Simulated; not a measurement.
Crystal: CuO.

```
CELL_PARAMETERS angstrom
3.42205 0.00000 0.00000
0.00000 3.42205 0.00000
0.00000 0.00000 4.26046
ATOMIC_POSITIONS crystal
Cu 0.00000 0.50000 0.00000
Cu 0.50000 0.00000 0.50000
O 0.00000 0.00000 0.25000
O 0.00000 0.00000 0.75000
```

Measurements of this composition are mostly on another form, of space group No. 15.

Base run:

| Item | Value |
| --- | --- |
| Program | unnamed code |
| Functional | PBE |
| Potentials or basis | built-in PAW |
| Cutoff | 420 eV (not typed: the program's choice for these potentials) |
| k mesh | 8 × 8 × 6 |
| Occupations | fermi-dirac, width 0.05 eV |
| Spin | no spin polarisation |
| Hubbard terms | Cu d U = 6 eV |

Its results: band gap on the k mesh none (metal or under the smearing width); pressure 0.7 GPa.

Q: The run is repeated on the same cell with these changes: hubbard terms from Cu d U = 6 eV to Cu d U = 2 eV. What comes out?

A: Band gap on the k mesh none (metal or under the smearing width); pressure -1.8 GPa.

Caveats: the run has no spin polarisation; U without spin polarisation on a metal has little footing.

Time and hardware: two timed runs behind this (PBE+U band structure; inputs of 4 atoms) needed 11 s of wall time each, on 2 threads of Intel Xeon Platinum 8259CL (Skylake/Cascade Lake). The hosts were shared with other jobs. The program was a development build.
